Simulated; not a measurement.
The system is MoP.

```xyz
2
Lattice="0.0000 2.6527 2.6527 2.6527 0.0000 2.6527 2.6527 2.6527 0.0000" Properties=species:S:1:pos:R:3 pbc="T T T"
Mo    2.6527    2.6527    2.6527
P     0.0000    0.0000    0.0000
```

The cell was built by a generator and needn't be a form met in nature.

```yaml
Program: an electronic-structure code
Task: relaxation of cell and atoms
Functional: PBE
Potentials_or_basis: built-in PAW
Cutoff: "420 eV (not typed: the program's choice for these potentials)"
k_mesh: 9 × 9 × 9
Occupations: fermi-dirac, width 0.05 eV
Spin: no spin polarisation
```

At the start: volume 18.67 Å³/atom.

**Question.** How do energy, volume and symmetry change on relaxing?

**Answer.** It ends after 6 steps and the volume is 15.18 Å³/atom (-18.7 %); space group Fm-3m (No. 225, to 0.05 Å).

Step by step:
```
step  energy change (eV)  largest force (eV/Å)  volume (Å³)
   1              0.0000                0.0000        37.33
   2             -0.5899                0.0000        32.15
   3             -0.6331                0.0000        29.55
   4             -0.6462                0.0000        30.44
   5             -0.6464                0.0000        30.36
   6             -0.6455                0.0000        30.36
```

Final structure:
```
CELL_PARAMETERS angstrom
0.00000 2.47609 2.47609
2.47609 0.00000 2.47609
2.47609 2.47609 0.00000
ATOMIC_POSITIONS crystal
Mo 0.50000 0.50000 0.50000
P 0.00000 0.00000 0.00000
```

Caveat: the volume moved by over 15 %; the plane-wave basis is chosen anew once the cell has moved, so the energies of steps on either side of that aren't comparable.

Run time: the PBE cell relaxation behind this (2 atoms in its input) needed 4.2 s (wall time) on 2 threads of Arm Neoverse V2, with a peak memory of 0.31 GiB. Launch command: `dft run input.yaml --threads 2 --pin off --max-ram 5632MiB --backend cpu --events-out ev --progress --plain --runs-dir out`. The host was shared, so the time is rough. The program was a development build.
